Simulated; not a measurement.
**Si started on a Ga site and a Se vacancy, 4.57 Å apart on the ideal sites in chalcopyrite CuGaSe2, 63 atoms, charge 0**

The calculation used an electronic-structure code, DFT, PBEsol, PAW, plane waves.

Command:

```sh
dft run in.yaml --threads 8 --pin off --max-ram 118750MiB --runs-dir r --events-out ev --progress --plain --backend cuda --devices 0, --max-vram 170GiB
```

The input less its lattice and atoms (starting moments on atoms near the defect: 1 μB in all):

```yaml
crystal:
  symmetry: { detect: false }
kpoints:
  mp_grid: { grid: [1, 1, 1], shift: [0.25, 0.25, 0.25] }
hamiltonian:
  xc: pbesol
magnetization:
  spin_polarized: true
scf:
  occupations: { method: fermi_dirac, width: 0.01 }
relax:
  f_tol: 0.03
  max_steps: 80
  escape_saddle: false
  adjacent_minimum: "off"
output:
  forces: true
  eigenvalues: true
  populations: true
```

Start:

```xyz
63
Lattice="11.1397 -0.0001 0.0000 -0.0001 11.1397 0.0000 0.0000 0.0000 11.0709" Properties=species:S:1:pos:R:3 pbc="T T T"
Cu   11.1371    0.0094    0.0074
Cu    0.0058    5.5730    0.0259
Cu    5.5794   11.1290   11.0637
Cu    5.5661    5.5779   11.0639
Cu   11.1230    2.7768    2.7753
Cu   11.1276    8.3523    2.7920
Cu    5.5887    2.7749    2.8170
Cu    5.5588    8.3267    2.7547
Cu    2.7663    0.0300    8.3136
Cu    2.7894    5.5904    8.3222
Cu    8.3484    0.0042    8.3179
Cu    8.3556    5.5834    8.3084
Cu    2.7619    2.7841    5.5402
Cu    2.7693    8.3511    5.5476
Cu    8.3425    2.7939    5.5519
Cu    8.3814    8.3576    5.5056
Ga   11.1166   11.1233    5.5623
Ga   11.1133    5.5568    5.5508
Ga    5.5492    0.0039    5.5150
Ga    2.7628    0.0092    2.7742
Ga    2.7874    5.5937    2.7663
Ga    8.3412    0.0068    2.7677
Ga    8.3430    5.5626    2.7449
Ga    2.8132    2.8265   11.0568
Ga    2.7774    8.3624    0.0243
Ga    8.3887    2.7486    0.0314
Ga    8.3609    8.3948   11.0574
Ga   11.1249    2.7533    8.3071
Ga   11.1102    8.3520    8.3548
Ga    5.5338    2.7744    8.3046
Ga    5.5729    8.3336    8.2986
Si    5.5614    5.5433    5.5292
Se    1.3269    1.4030    1.3742
Se    1.3314    6.9641    1.3582
Se    6.9013    1.3863    1.3875
Se    6.9120    6.9647    1.3907
Se    1.4477    1.4086    6.8855
Se    6.9997    1.3722    6.9324
Se    7.0375    6.9453    6.8936
Se    4.2323    4.1965    1.4140
Se    4.2164    9.7275    1.3890
Se    9.7716    4.1741    1.3968
Se    9.7959    9.7717    1.3991
Se    4.1791    1.4289    4.1432
Se    4.1412    7.0172    4.1465
Se    9.7364    1.4667    4.1561
Se    9.7501    7.0203    4.1687
Se    1.4005    4.1445    4.1605
Se    1.4084    9.7062    4.1535
Se    6.9901    4.0860    4.1640
Se    6.9646    9.6899    4.1508
Se    4.1868    1.3294    9.6383
Se    4.1569    6.8843    9.6808
Se    9.7503    1.3583    9.7112
Se    9.7289    6.9028    9.6920
Se    4.1370    4.1832    6.8956
Se    4.1183    9.7563    6.9448
Se    9.6964    4.1949    6.9656
Se    9.7140    9.7350    6.9132
Se    1.3651    4.1875    9.6856
Se    1.4247    9.7715    9.6699
Se    6.9923    4.1881    9.6925
Se    6.9490    9.7822    9.6796
```

Steps:

| step | energy less the first (eV) | largest force component (eV/Å) |
| --- | --- | --- |
| start | 0.000 | 0.973 |
| 1 | -0.875 | 0.817 |
| 2 | -1.431 | 0.410 |
| 3 | -1.659 | 0.143 |
| 4 | -1.722 | 0.090 |
| 5 | -1.749 | 0.080 |
| 6 | -1.773 | 0.080 |
| 7 | -1.775 | 0.072 |
| 8 | -1.780 | 0.022 |

A structure on the way, about -1.43 eV from the start:

```
Cu Ga Si Se
1.0
    11.13973   -0.00011   -0.00002
    -0.00011   11.13973   -0.00002
    -0.00002   -0.00002   11.07085
Cu Ga Si Se
16 15 1 31
Direct
  0.00016 0.00037 0.00125
  0.99896 0.50111 0.00100
  0.50004 0.99949 0.99987
  0.49946 0.50024 0.99887
  0.99962 0.24947 0.25099
  0.99798 0.74885 0.25180
  0.50092 0.25015 0.25374
  0.49808 0.74731 0.25178
  0.24763 0.00092 0.75191
  0.25043 0.50093 0.75063
  0.74964 0.99997 0.75024
  0.75012 0.50046 0.75041
  0.24787 0.25130 0.49899
  0.25044 0.75016 0.50077
  0.74864 0.25108 0.50203
  0.75179 0.74980 0.49832
  0.99670 0.99906 0.50234
  0.01663 0.51747 0.51978
  0.49900 0.99875 0.49960
  0.24842 0.00016 0.25032
  0.24673 0.49660 0.24977
  0.74996 0.00008 0.25094
  0.75125 0.50506 0.24953
  0.25085 0.25229 0.99975
  0.24787 0.75264 0.99903
  0.75156 0.24902 0.00068
  0.75099 0.75011 0.00032
  0.99679 0.24947 0.74856
  0.01801 0.73115 0.73347
  0.50105 0.24987 0.75094
  0.49816 0.74937 0.75046
  0.50082 0.50015 0.50005
  0.12093 0.12558 0.12383
  0.12037 0.62499 0.12472
  0.61968 0.12478 0.12532
  0.61753 0.62550 0.12417
  0.12884 0.12545 0.62416
  0.62714 0.12375 0.62573
  0.62666 0.61980 0.61958
  0.38020 0.37565 0.12577
  0.37827 0.87362 0.12642
  0.87762 0.37448 0.12647
  0.87874 0.87566 0.12574
  0.37409 0.12787 0.37556
  0.37562 0.62469 0.38221
  0.87360 0.13018 0.37572
  0.87458 0.62629 0.37574
  0.12370 0.37190 0.37402
  0.12302 0.86785 0.37719
  0.62032 0.37345 0.38050
  0.62366 0.87000 0.37476
  0.37364 0.12126 0.87340
  0.37234 0.62051 0.87341
  0.87484 0.11907 0.87541
  0.87331 0.62245 0.87464
  0.37053 0.38139 0.61813
  0.36856 0.87354 0.62684
  0.87052 0.37428 0.62574
  0.87032 0.87356 0.62687
  0.12320 0.38051 0.87189
  0.12316 0.87788 0.87507
  0.62475 0.37767 0.87533
  0.62419 0.87790 0.87415
```

End:

```xyz
63
Lattice="11.1397 -0.0001 0.0000 -0.0001 11.1397 0.0000 0.0000 0.0000 11.0709" Properties=species:S:1:pos:R:3 pbc="T T T"
Cu   11.1244   11.1311   11.0555
Cu   11.0595    5.6104   11.0699
Cu    5.5571    0.0040    0.0185
Cu    5.5510    5.5821    0.0263
Cu    0.0084    2.8122    2.8176
Cu   11.0808    8.3109    2.7654
Cu    5.5608    2.7953    2.8042
Cu    5.5417    8.3244    2.8062
Cu    2.6687   11.1170    8.3974
Cu    3.0402    5.3427    8.5110
Cu    8.4028   11.0925    8.2881
Cu    8.3637    5.5130    8.3109
Cu    2.7048    2.7966    5.4822
Cu    3.0508    8.5996    5.3029
Cu    8.3487    2.8275    5.5553
Cu    8.3502    8.4033    5.5433
Ga   11.0862   11.1201    5.5674
Ga    0.2357    5.9438    5.9031
Ga    5.5664    0.0248    5.5420
Ga    2.7639    0.0009    2.7594
Ga    2.6923    5.4672    2.7580
Ga    8.3497   11.1305    2.7723
Ga    8.3902    5.6684    2.7927
Ga    2.7593    2.7823   11.0662
Ga    2.6993    8.4219   11.0586
Ga    8.3543    2.7995    0.0114
Ga    8.3901    8.3261   11.0182
Ga   11.0877    2.8000    8.2641
Ga    0.3256    7.9388    7.9143
Ga    5.5987    2.7495    8.3322
Ga    5.5493    8.3728    8.3123
Si    5.5770    5.5794    5.5598
Se    1.3141    1.3874    1.3755
Se    1.3295    6.9434    1.3805
Se    6.8993    1.4015    1.3977
Se    6.9003    6.9830    1.3741
Se    1.4171    1.3870    6.9215
Se    7.0322    1.3799    6.9315
Se    6.9629    6.9065    6.8825
Se    4.2047    4.1606    1.3827
Se    4.2001    9.7227    1.3975
Se    9.7645    4.1832    1.4228
Se    9.7719    9.7364    1.3709
Se    4.1457    1.4344    4.1592
Se    4.1867    6.8999    4.1884
Se    9.7208    1.4414    4.1595
Se    9.7497    7.0136    4.2275
Se    1.2998    4.2183    4.2314
Se    1.3437    9.6750    4.1277
Se    6.8955    4.2007    4.2062
Se    6.9217    9.7049    4.1531
Se    4.1369    1.3296    9.6735
Se    4.1615    6.9694    9.7150
Se    9.7290    1.3504    9.6794
Se    9.7497    6.9235    9.5948
Se    4.1543    4.1735    6.8260
Se    4.1143    9.8001    6.9733
Se    9.7383    4.2153    6.8769
Se    9.7642    9.6654    6.9572
Se    1.3479    4.2348    9.6778
Se    1.2619    9.6780    9.6210
Se    6.9280    4.2261    9.7041
Se    6.9560    9.7916    9.6811
```

The calculation finished and met its thresholds.

Time: 15 s of wall time on one NVIDIA GB200 with 8 processor threads, on a host shared with other runs; peak host memory 2.3 GiB.

Question: How much energy did the relaxation gain, and which atom moved most?

Answer: 1.78 eV in 8 steps, from a start with small random displacements; atom 29 (Ga) moved 0.70 Å, the median atom 0.06 Å (drift of the whole cell removed).

The moment started at 1 μB and ended at 1.0 μB; no other spin state is shown. The one k point has no symmetry partners, which can distort the end along one axis.
